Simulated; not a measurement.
Structures of RbS₃: which is lowest?

Plane-wave DFT with scalar-relativistic PAW potentials, cutoff 420 eV, Γ-centred meshes chosen by cell and gap, Gaussian smearing with energies taken to zero width. Every cell was relaxed (cell and atoms) in a run of its own, within the symmetry of its start. Functional: PBE.

Relaxed structures (starts from databases or built by putting these elements on another compound's sites):
A. I4/mmm, 4 atoms in the computed cell, a = 4.232 Å, c = 10.099 Å; sites (symmetry × multiplicity) Rb 4/mmm × 2, S -4m2 × 4 + 4/mmm × 2; start: built
B. P6_3/mmc, 8 atoms in the computed cell, a = 5.698 Å, c = 9.239 Å; sites (symmetry × multiplicity) Rb -6m2 × 2, S -6m2 × 2 + 3m. × 4; start: built
C. Fm-3m, 4 atoms in the computed cell, a = 7.158 Å; sites (symmetry × multiplicity) Rb m-3m × 4, S -43m × 8 + m-3m × 4; start: built

Task: Rank them by energy. Could pressure change the order?

Result:
| structure | group | E − E(lowest) (meV/atom) | V (Å³/atom) | gap on mesh (eV) |
| --- | --- | --- | --- | --- |
| B | P6_3/mmc | 0.0 | 32.47 | 0.00 |
| A | I4/mmm | 310 | 22.61 | 0.00 |
| C | Fm-3m | 389 | 22.93 | 0.00 |

B is lowest, 310 meV/atom under A. A is denser by 9.86 Å³/atom, so pressure favours it: ΔE/ΔV, with ΔE in eV and 1 eV/Å³ = 160.2 GPa, gives about 5 GPa for equal enthalpy if both cells were rigid, a rough figure since the two compress differently. Other structures may lie lower than all of these, and vibrations aren't counted.

Spin polarisation was left out, and a magnetic state may lie lower.

Time and hardware: 3 timed runs behind this (PBE cell relaxation; inputs of 4 to 8 atoms) took 11 to 86 s of wall time each, on one thread of Intel Xeon 6975P-C (Granite Rapids). Launch command: `dft run input.yaml --threads 1 --pin off --max-ram 2560MiB --backend cpu --events-out ev --progress --plain --runs-dir out`. The hosts were shared with other jobs. The program was a development build.
